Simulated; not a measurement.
Theory: DFT PBE, scalar-relativistic, plane waves, PAW. All cells share a 420 eV cutoff and Γ-centred k meshes spaced about 0.3 Å⁻¹ or finer (0.25 for metals, 2π included). No spin polarisation.

All energies are static (0 K, no zero-point motion).

Compare these two cells of Nb2PdSe5, each relaxed at this level.

A.

```xyz
8
Lattice="-2.3659 3.6882 5.7141 2.3659 -3.6882 5.7141 2.3659 3.6882 -5.7141" Properties=species:S:1:pos:R:3 pbc="T T T"
Nb    0.0000    0.0000    4.2277
Nb    0.0000    0.0000    7.2006
Pd    0.0000    3.6882    0.0000
Se    2.3659    1.6559    0.0000
Se    0.0000    2.0324    5.7141
Se    2.3659    0.0000    3.2408
Se    0.0000    3.6882    2.4734
Se    0.0000    0.0000    0.0000
```

B.

```xyz
8
Lattice="6.8862 0.0000 0.0000 -3.4431 5.9636 0.0000 0.0000 0.0000 7.0620" Properties=species:S:1:pos:R:3 pbc="T T T"
Nb    0.0000    3.9758    5.3438
Nb    3.4431    1.9879    5.3438
Pd    0.0000    0.0000    5.5588
Se    0.0000    3.9758    3.0568
Se    3.4431    1.9879    3.0568
Se    2.3254    0.0000    6.3805
Se   -1.1627    2.0139    6.3805
Se    2.2804    3.9497    6.3805
```

Question: Which form is favoured at zero pressure, and by what margin per atom?

Answer: B is lower, by 116 meV/atom. A has space group Immm (No. 71), 24.9 Å³/atom and no gap on its mesh; B has space group P31m (No. 157), 36.3 Å³/atom and a gap of 0.68 eV. Counting Se atoms around Nb and Pd (those within 1.25 times the shortest such distance or 1.15 times the sum of covalent radii, 1.27 where that leaves under three; a plus sign parts nearer from farther groups), A has Nb 4, Pd 2+4 and B has Nb 1+3, Pd 3. In A, Nb has 4 Se at 2.52–2.56 Å, 2 Pd at 2.79 Å and 1 Nb at 2.97 Å; Pd is surrounded by 2 Se at 2.47 Å, 4 Nb at 2.79 Å and 4 Se at 3.12 Å; Se on a site of symmetry m2m has 2 Nb at 2.52 Å, 2 Se at 2.89 Å and 2 Pd at 3.12 Å; 2 more sites not described. In B, around Nb lie 1 Se at 2.29 Å and 3 Se at 2.51 Å; Pd has 3 Se at 2.47 Å; Se on a site of symmetry 3 is surrounded by 1 Nb at 2.29 Å; 1 more site not described. Both come from trial cells of a structure search.

No dispersion correction is applied, so the spacing and binding between layers, chains or molecules are poorly described (Immm, P31m), and this can change margins and order among such cells. Kohn–Sham gaps at this level usually fall short of measured ones. Trial moments fell under 0.15 μB along the way in Immm; another start might hold them. With atoms moved at random, B went lower on a coarse mesh, which no converged run confirmed. Other cells relaxed within their symmetry can be saddle points.

Wall-clock times with 8 atoms in the input, where recorded: PBE single point (2 runs), 54 s each; PBE cell relaxation (2 runs), 2 to 5.2 min each. They ran on one thread of Intel Xeon Platinum 8375C (Ice Lake). Launch command: `dft run input.yaml --threads 1 --pin off --max-ram 2560MiB --backend cpu --events-out ev --progress --plain --runs-dir out`. This isn't a like-for-like benchmark. The hosts were shared, so the times are rough. The program was a development build.
